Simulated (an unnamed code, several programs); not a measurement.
An ordered 4-atom cell of InGaN2 on the zincblende lattice (R3m), relaxed with PBE in the unnamed code (plane waves, PAW): the symmetry is R3m (No. 160, trigonal); a = 3.392 Å, c = 16.729 Å in the conventional setting, 13.89 Å³ an atom. Ga is surrounded by 4 N at 1.94–2.05 Å; In is surrounded by 4 N at 2.13–2.19 Å; N is surrounded by 3 Ga at 2.05 Å and 1 In at 2.19 Å; N is surrounded by 1 Ga at 1.94 Å and 3 In at 2.13 Å. The cell was then scaled with its shape and fractional coordinates held, which makes it stiffer than a relaxed compression. The calculation is spin-unpolarised, and the structure need not be a phase that has been made.

| V (Å³/atom) | E (meV/atom) |
| --- | --- |
| 13.056 | 24.95 |
| 13.473 | 5.90 |
| 13.890 | 0.00 |
| 14.723 | 19.82 |

**Question.** Pass a cubic E = c₀ + c₁u + c₂u² + c₃u³, with u = V − 13.785 Å³, through these points.

**Answer.** c₀ = 0.35, c₁ = -6.850, c₂ = 33.624, c₃ = -4.4737 (meV and Å³).

**Question.** Where is the minimum, and what bulk modulus follows?

**Answer.** dE/du = 0 at u = +0.104, so V₀ = 13.89 Å³. B = V₀ d²E/dV² = 13.89 × (2c₂ + 6c₃u) = 13.89 × 64.456 = 895 meV/Å³, and 1 meV/Å³ is 0.16022 GPa: 143 GPa. A third-order Birch-Murnaghan fit to all five points gives 13.89 Å³ and 142 GPa.

**Question.** Predict the energy and the pressure at the withheld volume, 14.307 Å³.

**Answer.** With u = +0.522: E ≈ 5.30 meV and P = −dE/dV ≈ -3.94 GPa. The run gives 5.25 meV and, from its stress, -3.89 GPa.

Run times: 5 of the runs behind this (PBE single point; inputs of 4 atoms) needed 2.5 to 3.6 s of wall time each (median 3 s), on 2 threads of AMD EPYC 7R43 (Zen 3). Launch command: `dft run input.yaml --threads 2 --pin off --max-ram 2764MiB --backend cpu --events-out ev --progress --plain --runs-dir out`. The hosts were shared with other jobs. The unnamed code was a development build.
